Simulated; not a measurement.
All numbers below come from DFT PBE, scalar-relativistic, plane waves, PAW. Settings: cutoff 420 eV, Γ-centred meshes spaced at most about 0.3 Å⁻¹, and about 0.25 Å⁻¹ or finer for metals (2π included), Gaussian smearing. No spin polarisation.

Temperature and zero-point effects are left out.

Two relaxed structures of HfTa2N4:

A.

```
Hf Ta N
1.0
     3.41132    0.00000    0.00000
    -1.70566    2.95429    0.00000
     0.00000    0.00000    8.96102
Hf Ta N
1 2 4
Direct
  0.00000 0.00000 0.71043
  0.66667 0.33333 0.38459
  0.33333 0.66667 0.04211
  0.33333 0.66667 0.78024
  0.33333 0.66667 0.26226
  0.00000 0.00000 0.47776
  0.00000 0.00000 0.01061
```

B.

```
Hf Ta N
1.0
     5.80712   -1.56354    0.00000
     5.80712    1.56354    0.00000
    -2.38873    0.00000    4.75108
Hf Ta N
1 2 4
Cartesian
  0.0000 0.0000 0.0000
  2.5814 0.0000 1.3293
  6.6441 0.0000 3.4218
  8.7533 0.0000 2.6099
  4.1863 0.0000 0.0051
  0.4722 0.0000 2.1411
  5.0392 0.0000 4.7460
```

Question: Which would you expect to be lower, and how large is the difference?

Answer: B is lower, by 55 meV/atom. A has space group P3m1 (No. 156), 12.9 Å³/atom and no gap on its mesh; B has space group C2/m (No. 12), 12.3 Å³/atom and no gap. Counting N atoms around Hf and Ta (those within 1.25 times the shortest such distance or 1.15 times the sum of covalent radii; a plus sign parts nearer from farther groups; a slash parts the counts of unlike sites), A has Hf 4+1, Ta 4+1/6 and B has Hf 6, Ta 6. The denser one is the lower, and pressure would at first widen the difference. In A, Hf is surrounded by 4 N at 2.07–2.08 Å, 1 N at 2.69 Å, 6 Hf at 3.41 Å and 6 Ta at 3.52–3.57 Å; Ta on its first site has 6 N at 2.14–2.25 Å, 6 Ta at 3.41 Å and 3 Hf at 3.52 Å; N on its first site is surrounded by 3 Hf at 2.07 Å and 1 Ta at 2.35 Å; 4 more sites not described. In B, Hf has 6 N at 2.19–2.25 Å, 2 Ta at 2.90 Å and 2 Hf at 3.13 Å; Ta is surrounded by 3 N at 2.05–2.08 Å, 3 N at 2.26–2.27 Å, 1 Hf at 2.90 Å and 6 Ta at 3.13–3.15 Å; N on its first site is surrounded by 2 Ta at 2.05 Å, 1 Hf at 2.19 Å and 1 Ta at 2.26 Å; 1 more site not described. Both come from invented guesses. The lowest form computed isn't among them: it has the spinel type, space group Fd-3m (No. 227), 12.6 Å³/atom and lies 11 meV/atom below the best shown.

Spin–orbit coupling, which can matter for Hf and Ta, is left out. Cells relaxed within their symmetry can be saddle points. Some structure types and database cells were kept out of the candidates from the start, so a known form may be missing.
